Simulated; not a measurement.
input.yaml

```yaml
crystal:
  lattice:
    - [0.0, 1.6646835288, 1.6646835288]
    - [1.6646835288, 0.0, 1.6646835288]
    - [1.6646835288, 1.6646835288, 0.0]
  atoms:
    - { symbol: Fe, position: [0.0, 0.0, 0.0] }
hamiltonian:
  xc: lda
  pseudopotentials:
    kind: paw
    paw:
      Fe: "pseudopotentials/Fe.paw"
basis:
  ecutwfc: 420
  fft_grid_basis: typed
kpoints:
  mp_grid: { grid: [18, 18, 18], shift: [0, 0, 0] }
magnetization:
  spin_polarized: false
scf:
  occupations: { method: fermi_dirac, width: 0.1 }
  lower_state_search: "off"
output:
  stress: true
```

and its output:

```
Warning: the record states the generating functional pbe (its physics header spells it `PBE`), which answers neither for hamiltonian.xc's functional nor for the lda family's — results may be inconsistent (PPs are generated against a specific XC)
Engine: dft, aarch64-unknown-linux-gnu
Pseudopotentials: kind: paw
Pseudopotential: Fe, paw, valence charge 16, recommended cutoff 420 eV (normal) 
Functional definition: SPW92
  exchange = slater_x
  correlation = pw_c
Crystal: 1 atoms, lattice volume = 9.226 Å³
Basis set: ecut = 420 eV, 169 PW (Γ)
Bands: 12, of which v1, the nominal top of the filled ones, is band 8 counted from 1 (7 counted from 0)
Symmetry: 48 space group operations
Space group: Fm-3m (ITA 225), of the structure as read, at distance tolerance 2.1e-5 Å
k-points: 195 of 5832
Non-local potential: Fe, projectors of the file, l = 0: 3, l = 1: 2, l = 2: 3, l = 3: 1
PAW form: soft (Blöchl's): semilocal exchange-correlation on the pseudo side does not see the compensation charge
PAW frozen core: Fe, regenerated for the run's functional, and the local potential with it (the file was generated under x = pbe(κ = 0.804, μ = 0.2195149727645171), c = pbe(β = 0.06672455060314922))
PAW one-centre angular grid: Fe, 590 points (default); XC on 64 Gauss nodes
Initial density: superposition of atomic densities (neutral atoms: chi_scale 0, normalization atom), corrected by the library's trained network
Initial wavefunctions: pseudopotential atomic-orbital guess
Functional: x = slater, c = lda
SCF iter   1: F=—  HF=-4420.028159 eV  |F-HF|=—  |Δ(HF+E_count)|=         —  Δρ=2.64e-2  dr2=3.25e-2  ethr=1.77e-3  ⟨swp⟩=4.9  Hψ=12683  notcnv=0
SCF iter   2: F=—  HF=-4420.026289 eV  |F-HF|=—  |Δ(HF+E_count)|=   1.87e-3  Δρ=1.78e-2  dr2=1.81e-2  ethr=2.03e-4  ⟨swp⟩=3.2  Hψ=6183  notcnv=0
SCF iter   3: F=—  HF=-4420.020818 eV  |F-HF|=—  |Δ(HF+E_count)|=   5.47e-3  Δρ=3.18e-3  dr2=2.73e-4  ethr=1.13e-4  ⟨swp⟩=2.5  Hψ=4097  notcnv=0
SCF iter   4: F=—  HF=-4420.020917 eV  |F-HF|=—  |Δ(HF+E_count)|=   9.95e-5  Δρ=2.66e-4  dr2=2.40e-6  ethr=1.71e-6  ⟨swp⟩=1.5  Hψ=2770  notcnv=0
SCF iter   5: F=—  HF=-4420.020916 eV  |F-HF|=—  |Δ(HF+E_count)|=   1.55e-6  Δρ=2.63e-5  dr2=2.70e-8  ethr=1.50e-8  ⟨swp⟩=2.4  Hψ=3699  notcnv=0
SCF iter   6: F=-4420.020916 eV  HF=-4420.020916 eV  |F-HF|=1.50e-10  |Δ(HF+E_count)|=   5.01e-9  Δρ=2.16e-6  dr2=2.40e-10  ethr=1.69e-10  ⟨swp⟩=3.2  Hψ=8690  notcnv=0
SCF 1 converged in 6 iterations: F = -4420.020916 eV  dr2 = 2.40e-10
SCF converged after 6 iterations
Free energy (F): -4420.020916 eV
Harris-Foulkes:  -4420.020916 eV  (|F-HF|=1.50e-10)
Internal energy: -4419.973091 eV  (E = F + TS)
E sigma→0 (E₀):  -4419.997004 eV
Entropy (-TS):   -0.047824 eV (-47.824 meV/atom)
Fermi energy:    23.246806 eV
--- Per-component energies (eV) ---
  E_band       = -140.469154
  E_kinetic    = 359.694370
  E_local      = -1804.567014  (includes V_loc(G=0)·N_el)
  E_nonlocal   = 217.112615
  E_hartree    = 769.027060
  E_xc         = -120.242451
  E_vxc        = -155.669142  (∫ρ·V_xc dr)
  E_paw        = -1303.196862  (= ΣΔE_a)
  E_vpaw       = -295.095707  (= ΣTr[D̂ρ^β])
  E_aug_tail   = 0.000735  (compensation charges beyond the density's cutoff)
  E_ewald      = -2538.203080
  E_core_change = 0.401536  (= ΣΔE_core)
  E_smearing   = -0.047824  (= −TS)
  E_closure    = 0.000000  (closes the sum)
  Σ components = -4420.020916   (vs F -4420.020916, Δ=0.00e0)
--- Stress (GPa, compression-positive) ---
       15.417265       0.000000       0.000000
        0.000000      15.417265      -0.000000
        0.000000      -0.000000      15.417265
  P = ⅓ Tr σ = 15.4173 GPa (154.173 kbar)
```

The run behind this took 0.76 s of wall time on 2 threads of Arm Neoverse V2. The host was shared, so the time is rough. The program was a development build.
